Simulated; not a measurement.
Ti₃Al₂N₅: competing structures

Level of theory: DFT PBE, scalar-relativistic, plane waves, PAW. All cells share a 420 eV cutoff and Γ-centred k meshes spaced at most about 0.3 Å⁻¹ (about 0.25 or finer for metals, 2π included). No spin polarisation.

The zero of energy is the elements' standard structures at the same level (N₂ as a molecule); no fitted shifts are applied.

These are static total energies at zero pressure. The comparison covers the computed candidates alone. For metals, differences of a few meV/atom aren't resolved.

Invented guesses were relaxed alike, and ends that match in structure were merged. ΔE counts from the first row. Coordination counts N atoms around Al and Ti (those within 1.25 times the shortest such distance or 1.15 times the sum of covalent radii, 1.27 where that leaves under three). The ends were matched against large subsets of the Crystallography Open Database and the Materials Project, so a missing match doesn't prove that a structure is unreported.

```tsv
#	reached from	type and space group	atoms	Å³/atom	coordination	ΔE (meV/atom)	gap on mesh (eV)	in databases
1	Ti and Al ordered on rock salt sites	I4/mmm (No. 139)	10	9.2	Ti 6, Al 6	0	0.00	no match
2	Ti and Al ordered on rock salt sites	R-3m (No. 166)	10	9.2	Ti 6, Al 6	1	0.00	no match
3	Ti and Al ordered on rock salt sites	I4/mmm (No. 139)	10	9.2	Ti 6, Al 6	62	0.00	no match
```

The first two are tied within the noise. The first: Space group I4/mmm (No. 139), tetragonal, a = 2.960 Å, c = 20.982 Å. Ti on a site of symmetry 4mm is surrounded by 6 N at 2.06–2.19 Å, 8 Ti at 2.93–2.96 Å and 4 Al at 3.03 Å; Ti on a site of symmetry 4/mmm has 6 N at 2.09–2.20 Å and 12 Ti at 2.93–2.96 Å; around Al lie 6 N at 2.00–2.09 Å, 8 Al at 2.90–2.96 Å and 4 Ti at 3.03 Å; N on a site of symmetry 4mm has 1 Al at 2.04 Å and 5 Ti at 2.10–2.20 Å; N on a site of symmetry 4/mmm has 6 Ti at 2.06–2.09 Å; 1 more site not described. Its energy over the elements is −1.46 eV/atom. It lies below the elements, which doesn't yet make it stable against other compounds or structures. An observed structure of this formula, if there is one, may be missing.

```
Ti Al N
1.0
    -1.47994    1.47994   10.49112
     1.47994   -1.47994   10.49112
     1.47994    1.47994  -10.49112
Ti Al N
3 2 5
Direct
  0.40198 0.40198 0.00000
  0.00000 0.00000 0.00000
  0.59801 0.59801 0.00000
  0.79786 0.79786 0.00000
  0.20214 0.20214 0.00000
  0.89506 0.89506 0.00000
  0.50000 0.50000 0.00000
  0.10494 0.10494 0.00000
  0.70258 0.70258 0.00000
  0.29742 0.29742 0.00000
```

The second: Space group R-3m (No. 166), trigonal, a = 2.950 Å, c = 36.488 Å. Around Ti on a site of symmetry -3m lie 6 N at 2.11 Å; Ti on a site of symmetry 3m has 6 N at 2.08–2.16 Å, 9 Ti at 2.95–2.98 Å and 3 Al at 3.00 Å; Al has 6 N at 2.05–2.07 Å, 9 Al at 2.90–2.95 Å and 3 Ti at 3.00 Å; around N on a site of symmetry 3m lie 6 Ti at 2.08–2.11 Å; 2 more sites not described. Counting N atoms around Al and Ti, the first and the second both have Ti 6, Al 6. Cells relaxed within their symmetry can be saddle points.

```
Ti Al N
1.0
     1.47510    0.85165   12.16274
    -1.47510    0.85165   12.16274
     0.00000   -1.70330   12.16274
Ti Al N
3 2 5
Direct
  0.00000 0.00000 0.00000
  0.59977 0.59977 0.59977
  0.40023 0.40023 0.40023
  0.19888 0.19888 0.19888
  0.80112 0.80112 0.80112
  0.29926 0.29926 0.29926
  0.89659 0.89659 0.89659
  0.50000 0.50000 0.50000
  0.10341 0.10341 0.10341
  0.70074 0.70074 0.70074
```
